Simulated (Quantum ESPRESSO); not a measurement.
# GaN (F-43m): zone-centre phonons, part 2 of 4

Which modes does GaN (F-43m) have at the zone centre?

Quantum ESPRESSO 7.5; DFT LDA, scalar-relativistic, plane waves, JTH PAW pseudopotentials.

So far. Step 2 (A first look): A gap of 1.7 eV opens on this mesh, so the crystal is taken as an insulator; the start stands at -5.8 GPa. Step 4 (Ground state): The cell stands at 0.27 GPa, close enough for stiff modes, while soft ones can move.

### 5. Zone-centre response

At q = 0 one unit cell holds all displacements; symmetry groups them into irreducible representations that are solved one by one. The response to a field gives ε∞ and the Born charges, which polar modes need.

File ph.in:

```
phonons
&INPUTPH
  prefix = 'x'
  outdir = './tmp'
  fildyn = 'g.dyn'
  tr2_ph = 1.0d-18
  epsil  = .true.
/
0.000000000000 0.000000000000 0.000000000000
```

Command:

```sh
$ OMP_NUM_THREADS=1 mpirun -n 4 ph.x -nk 4 -in ph.in > ph.out
```

What it wrote:

```text
[banners, grids, parts of the stress and lines that vanish by symmetry left out]
[banner, memory and clock lines left out]
Program PHONON v.7.5

     ./tmp/x.save/

     file Ga.upf: wavefunction(s)  0S 4P 0P 3D 0D renormalized
     file N.upf: wavefunction(s)  0S 0P renormalized

     IMPORTANT: XC functional enforced from input :
     Exchange-correlation= PW
                           (   1   4   0   0   0   0   0)
     Any further DFT definition will be discarded
     Please, verify this is what you really want

     G-vector sticks info

     Check: negative core charge=   -0.000007
     Reading collected, re-writing distributed wavefunctions in ./tmp/

     Number and degeneracy of irreps per q-point
       N         xq(1)         xq(2)         xq(3)   N irreps
       1   0.000000000   0.000000000   0.000000000       2
        3   3

     Calculation of q =    0.0000000   0.0000000   0.0000000

     phonons

     bravais-lattice index     =            0
     lattice parameter (alat)  =       5.9533  a.u.
     unit-cell volume          =     149.1944 (a.u.)^3
     number of atoms/cell      =            2
     number of atomic types    =            2
     kinetic-energy cut-off    =      60.0000  Ry
     charge density cut-off    =     480.0000  Ry
     convergence threshold     =      1.0E-18
     beta                      =       0.7000
     number of iterations used =            4
     Exchange-correlation= PW
                           (   1   4   0   0   0   0   0)

     celldm(1)=    5.95327  celldm(2)=    0.00000  celldm(3)=    0.00000
     celldm(4)=    0.00000  celldm(5)=    0.00000  celldm(6)=    0.00000

     crystal axes: (cart. coord. in units of alat)
               a(1) = ( -0.7071  0.0000  0.7071 )
               a(2) = (  0.0000  0.7071  0.7071 )
               a(3) = ( -0.7071  0.7071  0.0000 )

     reciprocal axes: (cart. coord. in units 2 pi/alat)
               b(1) = ( -0.7071 -0.7071  0.7071 )
               b(2) = (  0.7071  0.7071  0.7071 )
               b(3) = ( -0.7071  0.7071 -0.7071 )

     Atoms inside the unit cell:

     Cartesian axes

     site n.  atom      mass           positions (alat units)
        1  Ga     69.7230   tau(    1) = (    0.00000    0.00000    0.00000  )
        2  N      14.0070   tau(    2) = (   -1.06066    1.06066    1.06066  )

     Computing dynamical matrix for
                    q = (   0.0000000   0.0000000   0.0000000 )

     25 Sym.Ops. (with q -> -q+G )

     G cutoff =  430.9165  (  26469 G-vectors)     FFT grid: ( 45, 45, 45)
     G cutoff =  215.4583  (   9377 G-vectors)  smooth grid: ( 30, 30, 30)
     number of k points=    72
                       cart. coord. in units 2pi/alat
        k(    1) = (   0.0000000   0.0000000   0.0000000), wk =   0.0011574
        k(    2) = (  -0.0589256   0.0589256  -0.0589256), wk =   0.0092593
        k(    3) = (  -0.1178511   0.1178511  -0.1178511), wk =   0.0092593
        [... further k-points left out ...]

     PseudoPot. # 1 for Ga read from file:
     ./pseudo/Ga.upf
     Pseudo is Projector augmented-wave + core cor, Zval = 13.0
     Shape of augmentation charge: BESSEL
     Using radial grid of 1052 points,  6 beta functions with:
                l(1) =   0
                l(2) =   0
                l(3) =   1
                l(4) =   1
                l(5) =   2
                l(6) =   2
     Q(r) pseudized with 0 coefficients

     PseudoPot. # 2 for N  read from file:
     ./pseudo/N.upf
     Pseudo is Projector augmented-wave + core cor, Zval =  5.0
     Shape of augmentation charge: SINC**2
     Using radial grid of  933 points,  4 beta functions with:
                l(1) =   0
                l(2) =   0
                l(3) =   1
                l(4) =   1
     Q(r) pseudized with 0 coefficients

     Mode symmetry, T_d (-43m)  point group:

     Electric field:
     Dielectric constant
     Born effective charges as d Force / d E

     Atomic displacements:
     There are    2 irreducible representations

     Representation     1      3 modes -  To be done

     Representation     2      3 modes -  To be done

     Alpha used in Ewald sum =   2.8000

     Electric Fields Calculation

      iter #   1   av.it.:   7.1
      thresh= 1.000E-02 alpha_mix =  0.700 |ddv_scf|^2 =  1.832E-08

      iter #   2   av.it.:  13.9
      thresh= 1.353E-05 alpha_mix =  0.700 |ddv_scf|^2 =  2.433E-10

      iter #   3   av.it.:  14.3
      thresh= 1.560E-06 alpha_mix =  0.700 |ddv_scf|^2 =  1.127E-11

      iter #   4   av.it.:  14.0
      thresh= 3.357E-07 alpha_mix =  0.700 |ddv_scf|^2 =  1.965E-13

      iter #   5   av.it.:  13.7
      thresh= 4.433E-08 alpha_mix =  0.700 |ddv_scf|^2 =  2.155E-15

      iter #   6   av.it.:  13.8
      thresh= 4.642E-09 alpha_mix =  0.700 |ddv_scf|^2 =  1.232E-17

      iter #   7   av.it.:  14.8
      thresh= 3.510E-10 alpha_mix =  0.700 |ddv_scf|^2 =  1.303E-19

     End of electric fields calculation

          Dielectric constant in cartesian axis

          (       5.745287428      -0.000000000      -0.000000000 )
          (      -0.000000000       5.745287428       0.000000000 )
          (      -0.000000000       0.000000000       5.745287428 )

          Effective charges (d Force / dE) in cartesian axis without acoustic sum rule applied (asr)

           atom    1  Ga    Mean Z*:        2.63235
      Ex  (        2.63235       -0.00000        0.00000 )
      Ey  (       -0.00000        2.63235       -0.00000 )
      Ez  (        0.00000       -0.00000        2.63235 )
           atom    2  N     Mean Z*:       -2.63285
      Ex  (       -2.63285       -0.00000        0.00000 )
      Ey  (       -0.00000       -2.63285       -0.00000 )
      Ez  (        0.00000       -0.00000       -2.63285 )

          Effective charges Sum: Mean:       -0.00050
             -0.00050       -0.00000        0.00000
             -0.00000       -0.00050       -0.00000
              0.00000       -0.00000       -0.00050

          Effective charges (d Force / dE) in cartesian axis with asr applied:
           atom    1  Ga    Mean Z*:        2.63260
      E*x (        2.63260        0.00000       -0.00000 )
      E*y (        0.00000        2.63260        0.00000 )
      E*z (       -0.00000        0.00000        2.63260 )
           atom    2  N     Mean Z*:       -2.63260
      E*x (       -2.63260       -0.00000        0.00000 )
      E*y (       -0.00000       -2.63260       -0.00000 )
      E*z (        0.00000       -0.00000       -2.63260 )

     Representation #   1 modes #   1   2   3

     Self-consistent Calculation

      iter #   1   av.it.:   6.6
      thresh= 1.000E-02 alpha_mix =  0.700 |ddv_scf|^2 =  2.756E-07

      iter #   2   av.it.:  14.2
      thresh= 5.249E-05 alpha_mix =  0.700 |ddv_scf|^2 =  3.241E-09

      iter #   3   av.it.:  14.2
      thresh= 5.693E-06 alpha_mix =  0.700 |ddv_scf|^2 =  1.862E-11

      iter #   4   av.it.:  14.2
      thresh= 4.315E-07 alpha_mix =  0.700 |ddv_scf|^2 =  1.706E-13

      iter #   5   av.it.:  14.4
      thresh= 4.130E-08 alpha_mix =  0.700 |ddv_scf|^2 =  2.400E-15

      iter #   6   av.it.:  13.3
      thresh= 4.899E-09 alpha_mix =  0.700 |ddv_scf|^2 =  2.202E-17

      iter #   7   av.it.:  14.2
      thresh= 4.692E-10 alpha_mix =  0.700 |ddv_scf|^2 =  3.696E-19

     End of self-consistent calculation

     Convergence has been achieved

     Representation #   2 modes #   4   5   6

     Self-consistent Calculation

      iter #   1   av.it.:   7.8
      thresh= 1.000E-02 alpha_mix =  0.700 |ddv_scf|^2 =  2.114E-06

      iter #   2   av.it.:  13.7
      thresh= 1.454E-04 alpha_mix =  0.700 |ddv_scf|^2 =  1.123E-08

      iter #   3   av.it.:  13.6
      thresh= 1.060E-05 alpha_mix =  0.700 |ddv_scf|^2 =  4.755E-10

      iter #   4   av.it.:  13.9
      thresh= 2.181E-06 alpha_mix =  0.700 |ddv_scf|^2 =  7.695E-12

      iter #   5   av.it.:  13.9
      thresh= 2.774E-07 alpha_mix =  0.700 |ddv_scf|^2 =  2.821E-13

      iter #   6   av.it.:  12.8
      thresh= 5.311E-08 alpha_mix =  0.700 |ddv_scf|^2 =  5.696E-16

      iter #   7   av.it.:  14.4
      thresh= 2.387E-09 alpha_mix =  0.700 |ddv_scf|^2 =  2.583E-17

      iter #   8   av.it.:  14.6
      thresh= 5.082E-10 alpha_mix =  0.700 |ddv_scf|^2 =  1.884E-20

     End of self-consistent calculation

     Convergence has been achieved

     Number of q in the star =    1
     List of q in the star:
          1   0.000000000   0.000000000   0.000000000

          Dielectric constant in cartesian axis

          (       5.745287428      -0.000000000      -0.000000000 )
          (      -0.000000000       5.745287428       0.000000000 )
          (      -0.000000000       0.000000000       5.745287428 )

          Effective charges (d Force / dE) in cartesian axis without acoustic sum rule applied (asr)

           atom    1  Ga    Mean Z*:        2.63235
      Ex  (        2.63235       -0.00000        0.00000 )
      Ey  (       -0.00000        2.63235       -0.00000 )
      Ez  (        0.00000       -0.00000        2.63235 )
           atom    2  N     Mean Z*:       -2.63285
      Ex  (       -2.63285       -0.00000        0.00000 )
      Ey  (       -0.00000       -2.63285       -0.00000 )
      Ez  (        0.00000       -0.00000       -2.63285 )

          Effective charges Sum: Mean:       -0.00050
             -0.00050       -0.00000        0.00000
             -0.00000       -0.00050       -0.00000
              0.00000       -0.00000       -0.00050

          Effective charges (d Force / dE) in cartesian axis with asr applied:
           atom    1  Ga    Mean Z*:        2.63260
      E*x (        2.63260        0.00000       -0.00000 )
      E*y (        0.00000        2.63260        0.00000 )
      E*z (       -0.00000        0.00000        2.63260 )
           atom    2  N     Mean Z*:       -2.63260
      E*x (       -2.63260       -0.00000        0.00000 )
      E*y (       -0.00000       -2.63260       -0.00000 )
      E*z (        0.00000       -0.00000       -2.63260 )

     Diagonalizing the dynamical matrix

     q = (    0.000000000   0.000000000   0.000000000 )

 **************************************************************************
     freq (    1) =       0.093873 [THz] =       3.131272 [cm-1]
     freq (    2) =       0.093873 [THz] =       3.131272 [cm-1]
     freq (    3) =       0.093873 [THz] =       3.131272 [cm-1]
     freq (    4) =      16.589731 [THz] =     553.373861 [cm-1]
     freq (    5) =      16.589731 [THz] =     553.373861 [cm-1]
     freq (    6) =      16.589731 [THz] =     553.373861 [cm-1]
 **************************************************************************

     Mode symmetry, T_d (-43m)  point group:

     freq (   1-   3) =          3.1  [cm-1]   --> T_2  G_15 P_4   I+R
     freq (   4-   6) =        553.4  [cm-1]   --> T_2  G_15 P_4   I+R
```

Wall time 56 s (4 MPI ranks of AMD EPYC 9R14 (Zen 4), shared host).

This step gave:

- miss of the charge sum rule: 5.00e-4 e
- largest acoustic frequency at the zone centre before the sum rule: 3.13 cm⁻¹
- highest optical zone-centre mode (no LO-TO term): 553.4 cm⁻¹
- lowest optical zone-centre mode: 553.4 cm⁻¹
- mean high-frequency dielectric constant: 5.745
- largest Born charge in size (third of the trace): 2.633 e

Born charge (rows field, columns displacement), before the sum rule (e), principal values of the symmetric part by kind of site:

```csv
atom,atoms with these values,low,middle,high,mean
Ga1,1,2.63,2.63,2.63,2.63
N2,1,-2.63,-2.63,-2.63,-2.63
```

In full for Ga1:

```
2.63 0.00 0.00
0.00 2.63 0.00
0.00 0.00 2.63
```

High-frequency dielectric tensor:

```
5.75 0.00 0.00
0.00 5.75 0.00
0.00 0.00 5.75
```

The acoustic modes at Γ come out as far as 3.1 cm⁻¹ from zero, where they should vanish, a small numerical error; the Born charges miss their sum rule by 5.0e-4 e, which is good.

### 6. Modes with the sum rule

A rigid shift of the crystal must cost nothing, but grids and finite bases break this; the acoustic sum rule is imposed before the matrix is diagonalised again. With Born charges the intensities follow, and the static dielectric tensor.

File dynmat.in:

```
&INPUT
  fildyn = 'g.dyn'
  asr    = 'simple'
  fileig = 'dynmat.eig'
  lperm  = .true.
/
```

Command:

```sh
$ dynmat.x -in dynmat.in > dynmat.out
```

What it wrote:

```text
[banner, memory and clock lines left out]
Program DYNMAT v.7.5

     Reading Dynamical Matrix from file g.dyn
     ...Force constants read
     ...epsilon and Z* read
     A direction for q was not specified:TO-LO splitting will be absent

     Polarizability (A^3 units)
     multiply by 0.387332 for Clausius-Mossotti correction
         8.348501   -0.000000   -0.000000
        -0.000000    8.348501    0.000000
        -0.000000    0.000000    8.348501

     IR activities are in (D/A)^2/amu units

# mode   [cm-1]    [THz]      IR
    1     -0.00   -0.0000    0.0000
    2     -0.00   -0.0000    0.0000
    3     -0.00   -0.0000    0.0000
    4    553.37   16.5897   13.7087
    5    553.37   16.5897   13.7087
    6    553.37   16.5897   13.7087

Electronic dielectric permittivity tensor (relative, adimensional)
         5.745287   -0.000000   -0.000000
        -0.000000    5.745287    0.000000
        -0.000000    0.000000    5.745287

 ... with zone-center polar mode contributions
        10.064059    0.000000    0.000000
         0.000000   10.064059    0.000000
         0.000000    0.000000   10.064059
```

Wall time 0.62 s (1 thread).

Numbers from this step:

| Item | Value |
| --- | --- |
| mean static dielectric constant | 10.06 |

Unit eigenvectors of the mass-weighted matrix after the sum rule; no LO-TO term. Modes at Γ, with each element's share of the kinetic energy:

```csv
mode,frequency (cm⁻¹),symmetry,Ga %,N %
1,0.0,acoustic,83,17
2,0.0,acoustic,83,17
3,0.0,acoustic,83,17
4,553.4,T2,17,83
5,553.4,T2,17,83
6,553.4,T2,17,83
```

Displacements in mode 6 (553.4 cm⁻¹), the largest set to 1:
```
Ga1 -0.20  0.00  0.00
N2   1.00  0.00  0.00
```

Degenerate modes summed, no LO-TO term. Lines of the infrared spectrum (strongest = 100):

```csv
position (cm⁻¹),lines merged,label,"IR intensity, relative"
553,3,T2,100
```

Static dielectric tensor (ions relaxed, fixed cell):

```
10.06  0.00  0.00
 0.00 10.06  0.00
 0.00  0.00 10.06
```

The rule moves no optical mode by more than 0.1 cm⁻¹.

### 7. The LO-TO splitting (1 0 0)

A longitudinal polar mode sets up a macroscopic field that stiffens it; the term hangs on the direction from which q goes to zero.

File dynmat.in:

```
&INPUT
  fildyn = 'g.dyn'
  asr    = 'simple'
  fileig = 'dynmat.eig'
  q(1)   = 1.0
  q(2)   = 0.0
  q(3)   = 0.0
/
```

Command:

```sh
$ dynmat.x -in dynmat.in > dynmat.out
```

What it wrote:

```text
[banner, memory and clock lines left out]
Program DYNMAT v.7.5

     Reading Dynamical Matrix from file g.dyn
     ...Force constants read
     ...epsilon and Z* read

     Polarizability (A^3 units)
     multiply by 0.387332 for Clausius-Mossotti correction
         8.348501   -0.000000   -0.000000
        -0.000000    8.348501    0.000000
        -0.000000    0.000000    8.348501

     IR activities are in (D/A)^2/amu units

# mode   [cm-1]    [THz]      IR
    1     -0.00   -0.0000    0.0000
    2     -0.00   -0.0000    0.0000
    3      0.00    0.0000    0.0000
    4    553.37   16.5897   13.7087
    5    553.37   16.5897   13.7087
    6    732.40   21.9568   13.7087
```

Elapsed: 0.62 s, on 1 thread.

This step gave:

| Quantity | Value |
| --- | --- |
| highest mode moved by the LO-TO term | 732.4 cm⁻¹ |

Zone-centre frequencies as printed; negative means imaginary. Modes:

```csv
mode,frequency (cm⁻¹)
1,0
2,0
3,0
4,553.4
5,553.4
6,732.4
```

The field moves one mode, from 553 to 732 cm⁻¹; the others stay.

### 8. Self-consistent run for the response, volume × 0.94

Bonds stiffen under compression, so frequencies follow the volume; the atoms are not relaxed anew.

File scf.in:

```
&CONTROL
  calculation = 'scf'
  prefix      = 'x'
  outdir      = './tmp'
  pseudo_dir  = './pseudo'
  tprnfor     = .true.
  tstress     = .true.
/
&SYSTEM
  ibrav       = 0
  nat         = 2
  ntyp        = 2
  ecutwfc     = 60.0
  ecutrho     = 480.0
  occupations = 'fixed'
  nbnd        = 11
/
&ELECTRONS
  conv_thr         = 1.0d-12
  mixing_beta      = 0.7
  electron_maxstep = 100
/
ATOMIC_SPECIES
 Ga     69.7230  Ga.upf
 N      14.0070  N.upf
CELL_PARAMETERS angstrom
    -2.182149837    0.000000000    2.182149837
     0.000000000    2.182149837    2.182149837
    -2.182149837    2.182149837    0.000000000
ATOMIC_POSITIONS crystal
 Ga     0.000000000   0.000000000   0.000000000
 N      0.750000000   0.750000000   0.750000000
K_POINTS automatic
 12 12 12 0 0 0
```

Command:

```sh
$ OMP_NUM_THREADS=1 mpirun -n 4 pw.x -nk 4 -in scf.in > scf.out
```

What it wrote:

```text
[banners, grids, parts of the stress and lines that vanish by symmetry left out]
[banner, memory and clock lines left out]
Program PWSCF v.7.5

[...]
kinetic-energy cutoff     =      60.0000  Ry
     charge density cutoff     =     480.0000  Ry
     scf convergence threshold =      1.0E-12
[...]
Exchange-correlation= SLA PW NOGX NOGC
                           (   1   4   0   0   0   0   0)
[...]
24 Sym. Ops. (no inversion) found
[...]
number of k points=    72
[...]
End of self-consistent calculation
[...]
highest occupied, lowest unoccupied level (ev):    11.7248   14.0757
!    total energy              =    -299.89786949 Ry
[...]
convergence has been achieved in  12 iterations
[...]
atom    1 type  1   force =     0.00000000    0.00000000   -0.00000000
     atom    2 type  2   force =    -0.00000000    0.00000000   -0.00000000
     Total force =     0.000000     Total SCF correction =     0.000000
[...]
total   stress  (Ry/bohr**3)                   (kbar)     P=      146.61
[...]
XML data file, charge density, pseudopotentials, collected wavefunctions
```

Wall time 4.5 s (4 MPI ranks).

This step gave:

```yaml
volume_per_atom: 10.39 Å³
pressure: 14.66 GPa
gap_on_the_k_mesh: 2.351 eV
```

[end of part 2 of 4]

[Host names and launcher messages were left out of these logs when they were recorded.]

[Logs are printed without paths, hosts, clocks, repeated set-up lines and the standing remarks that a program may print on its own settings, such as how far it seeks lower states.]

[Hosts, paths, dates, database ids (printed as entryN), source tags and the programs' standing remarks are cut or masked in the printed files.]
